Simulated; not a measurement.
# Ta₅N₆ under strain: Coordination and 181Ta quadrupole coupling

Cell: an entry of the Crystallography Open Database (COD), relaxed with PBE at fixed cell and then changed (z compressed by 3 %, ions relaxed).

```
Ta N
1.0
     5.17600    0.00000    0.00000
    -2.58800    4.48255    0.00000
     0.00000    0.00000   10.04241
Ta N
10 12
Direct
  0.33333 0.66667 0.00000
  0.66667 0.33333 0.50000
  0.66667 0.33333 0.00000
  0.33333 0.66667 0.50000
  0.32489 0.00000 0.25000
  0.32489 0.32489 0.75000
  0.00000 0.32489 0.25000
  0.67511 0.00000 0.75000
  0.67511 0.67511 0.25000
  0.00000 0.67511 0.75000
  0.33485 0.00000 0.62035
  0.33485 0.33485 0.12035
  0.00000 0.33485 0.62035
  0.66515 0.00000 0.12035
  0.66515 0.66515 0.62035
  0.00000 0.66515 0.12035
  0.00000 0.66515 0.37965
  0.66515 0.66515 0.87965
  0.66515 0.00000 0.37965
  0.00000 0.33485 0.87965
  0.33485 0.33485 0.37965
  0.33485 0.00000 0.87965
```

Atom numbers follow the list; atoms alike are taken as one site, whose name carries the number of the first.

All values are calculated (DFT, PBE, plane waves and PAW, scalar-relativistic, 420 eV cutoff, Γ-centred 8×8×4 k-points, Fermi–Dirac smearing 0.05 eV), not measured.

Q(181Ta) = 3170 mb.

Q: Rank these Ta sites by |C_Q|, smallest first.
A. Ta1: 6 N at 2.10 Å
B. Ta5: 6 N at 2.15–2.19 Å

A: A (212 MHz, η = 0.00), B (518 MHz, η = 0.23).

An axis of threefold or higher order runs through Ta1, so V_zz lies along it and η is zero.

The run finds no gap above 0.1 eV (a metal, or nearly one), so the gradients can move by 10 % or more with the k-mesh. Without spin–orbit coupling the gradients at and beside Ta can be off by some per cent, at some sites by more. With these PAW files V_zz is typically within 2 to 3 % of all-electron values, but misses above 10 % occur on Ta. At this changed cell the PBE pressure is 18 GPa.

Timing: the run behind this (22 atoms in its input) took 17 s on 4 threads of AMD EPYC 9R45 (Zen 5), with a peak memory of 1.3 GiB. Command: `dft run input.yaml --threads 4 --pin off --max-ram 8192MiB --backend cpu --events-out ev --progress --plain --runs-dir out`. The host was shared, and the program was a development build.
